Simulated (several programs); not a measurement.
**What each method gives for SiSiHCl (chair-type functionalised monolayer)**

SiSiHCl as a chair-type functionalised monolayer, relaxed with r2SCAN in the unnamed code, was computed with several methods. In-plane lattice: a = 3.882 Å, b = 3.882 Å, γ = 120.0°; thickness between the outer nuclei 4.28 Å. Around Si lie 1 H at 1.50 Å and 3 Si at 2.36 Å; around Si lie 1 Cl at 2.06 Å and 3 Si at 2.36 Å; around H lie 1 Si at 1.50 Å; around Cl lie 1 Si at 2.06 Å. The cell comes from a prototype generator: it can be a known phase or a hypothetical one. Spin polarisation is off.

```
CELL_PARAMETERS angstrom
3.88236 0.00000 0.00000
-1.94118 3.36222 0.00000
0.00000 0.00000 32.09920
ATOMIC_POSITIONS crystal
Si 0.33333 0.66667 0.32242
Si 0.66667 0.33333 0.29976
H 0.33333 0.66667 0.36900
Cl 0.66667 0.33333 0.23552
```
Periodic in the plane only; c spans the vacuum.

Gaps and times are for a single point on this cell. Times are rough, from shared hosts (Arm Neoverse V1; Arm Neoverse V2), and each method has its own mesh and cell size. PM6 (MOPAC), PM7 (MOPAC), GFN1-xTB (tblite), GFN2-xTB (tblite) treat a cluster of cells at its zone centre, which samples few k points: where these miss a band edge, the gap comes out too large for that reason alone. Gaps from k meshes are read at a limited set of points (mesh, symmetry points, PBE's band edges), so each method's own least gap may be somewhat smaller. xTB and the PM methods were fitted mostly to molecules, and can miss a solid's gap by electronvolts. Minimal bases can be far off for gaps. Times of the plane-wave rungs are withheld (a dash), since they come from other jobs, hosts and meshes; the meshes of hybrids and Hartree-Fock don't converge their gaps to the digits shown. GLLB-SC's gap includes the derivative discontinuity. d marks a direct gap, i an indirect one (no mark: not told apart), a dash a value that wasn't computed or didn't pass its checks.

```json
{"method": "GFN1-xTB (tblite)", "kind": "tight binding", "gap (eV)": "1.28", "atoms computed": "cluster"}
{"method": "GFN2-xTB (tblite)", "kind": "tight binding", "gap (eV)": "1.89", "atoms computed": "cluster"}
{"method": "PM7 (MOPAC)", "kind": "semi-empirical", "gap (eV)": "7.48", "atoms computed": "cluster"}
{"method": "light PBE (260 eV, its own mesh)", "kind": "light plane-wave", "gap (eV)": "1.85 d", "atoms computed": "4", "processor time": "4.5 s"}
{"method": "PBE/single zeta (GPAW)", "kind": "small basis", "gap (eV)": "1.90 d", "atoms computed": "4"}
{"method": "PM6 (MOPAC)", "kind": "semi-empirical", "gap (eV)": "4.56", "atoms computed": "cluster"}
{"method": "LDA", "kind": "semilocal", "gap (eV)": "1.75 d", "atoms computed": "4", "processor time": "–"}
{"method": "PBE", "kind": "semilocal", "gap (eV)": "1.86 d", "atoms computed": "4", "processor time": "–"}
{"method": "r2SCAN", "kind": "semilocal", "gap (eV)": "2.14 d", "atoms computed": "4", "processor time": "–"}
{"method": "GLLB-SC (GPAW)", "kind": "model potential", "gap (eV)": "3.07", "atoms computed": "4"}
{"method": "HSE06", "kind": "hybrid", "gap (eV)": "2.63 i", "atoms computed": "4", "processor time": "–"}
{"method": "PBE0", "kind": "hybrid", "gap (eV)": "3.31 i", "atoms computed": "4", "processor time": "–"}
{"method": "r2SCAN0", "kind": "hybrid", "gap (eV)": "3.44 i", "atoms computed": "4", "processor time": "–"}
{"method": "LC-ωPBE", "kind": "hybrid", "gap (eV)": "7.20 i", "atoms computed": "4", "processor time": "–"}
```

Against HSE06 (2.63 eV) the nearest gap at the points sampled is that of GLLB-SC (GPAW) (+0.44 eV) and the farthest that of PM7 (MOPAC) (+4.84 eV). HSE06 is only a yardstick of convenience, and nearness to it can be luck.
